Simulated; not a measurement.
## Structures of Bi3Rh: which is lowest?

Plane-wave DFT with scalar-relativistic PAW potentials, cutoff 420 eV, Γ-centred meshes chosen by cell and gap, Gaussian smearing with energies taken to zero width. Every cell was relaxed (cell and atoms) in a run of its own, within the symmetry of its start. Functional: PBE.

Relaxed structures (starts from databases or built by putting these elements on another compound's sites):
A. Fm-3m, 4 atoms in the computed cell, a = 7.449 Å; sites (symmetry × multiplicity) Bi -43m × 8 + m-3m × 4, Rh m-3m × 4; start: built
B. Pm-3m, 4 atoms in the computed cell, a = 4.703 Å; sites (symmetry × multiplicity) Bi 4/mm.m × 3, Rh m-3m × 1; start: built
C. Pm-3n, 8 atoms in the computed cell, a = 5.966 Å; sites (symmetry × multiplicity) Bi -4m.2 × 6, Rh m-3. × 2; start: built

**Question.** Rank them by energy. Could pressure change the order?

**Answer.**
| structure | group | E − E(lowest) (meV/atom) | V (Å³/atom) | gap on mesh (eV) |
| --- | --- | --- | --- | --- |
| B | Pm-3m | 0.0 | 26.01 | 0.00 |
| A | Fm-3m | 36 | 25.83 | 0.00 |
| C | Pm-3n | 54 | 26.54 | 0.00 |

B is lowest, 36 meV/atom under A. The two lowest differ in volume by under 3 %, too little for a first-order estimate of what pressure does to that pair (other pairs aren't weighed here); with rigid cells even 3 % in favour of the higher one would need about 7 GPa. Other structures may lie lower than all of these, and vibrations aren't counted.

Spin-orbit coupling is left out, which matters for the bands of heavy elements. For Tl, Pb and Bi spin-orbit coupling shifts energies too.

Time and hardware: 3 timed runs behind this (PBE cell relaxation; inputs of 4 to 8 atoms) took 40 to 76 s of wall time each, on one thread of Intel Xeon Platinum 8259CL (Skylake/Cascade Lake) or Intel Xeon Platinum 8488C (Sapphire Rapids). Launch command: `dft run input.yaml --threads 1 --pin off --max-ram 2560MiB --backend cpu --events-out ev --progress --plain --runs-dir out`. The hosts were shared, so the times are rough. The program was a development build.
